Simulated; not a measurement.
**Two states of MnAs**

```yaml
crystal:
  lattice:
    - [5.18221, 2.59111, 2.59111]
    - [2.59111, 5.18221, 2.59111]
    - [2.59111, 2.59111, 5.18221]
  atoms:
    - { symbol: Mn, position: [0.00000, 0.00000, 0.00000] }
    - { symbol: Mn, position: [0.50000, 0.50000, 0.50000] }
    - { symbol: As, position: [0.25000, 0.25000, 0.25000] }
    - { symbol: As, position: [0.75000, 0.75000, 0.75000] }
```

Level: r2SCAN; 500 eV; 6×6×6 Γ-centred mesh; fermi-dirac occupations (width 0.053 eV); the program, fixed geometry.

State A: no moments (no spin polarisation). State B: Mn1 up, Mn2 up (collinear spin).

Q: Which state is lower, and how do they differ?

A: State B is lower by 1267.2 meV an atom at zero smearing; in free energy at this smearing B lies -1256.5 meV an atom from A.

```json
{"state": "A", "free energy (meV/atom)": "1256.5", "largest moment in a small sphere (μB)": "0.00", "net moment (μB/cell)": "0.00", "gap on mesh (eV)": "metal", "pressure (GPa)": "-20.4", "largest force (eV/Å)": "0.00"}
{"state": "B", "free energy (meV/atom)": "0.0", "largest moment in a small sphere (μB)": "3.93", "net moment (μB/cell)": "7.86", "gap on mesh (eV)": "metal", "pressure (GPa)": "1.9", "largest force (eV/Å)": "0.00"}
```

Origin: a known structure type with other elements, at an estimated volume, so it need not be a known compound. Caveats: the k mesh is coarse if the cell is a metal; atoms or cell far from equilibrium.

Time and hardware: of two timed runs behind this (inputs of 4 atoms), the shorter took 42 s of wall time and the longer 79 s, on one thread (processor not recorded). The program was a development build.
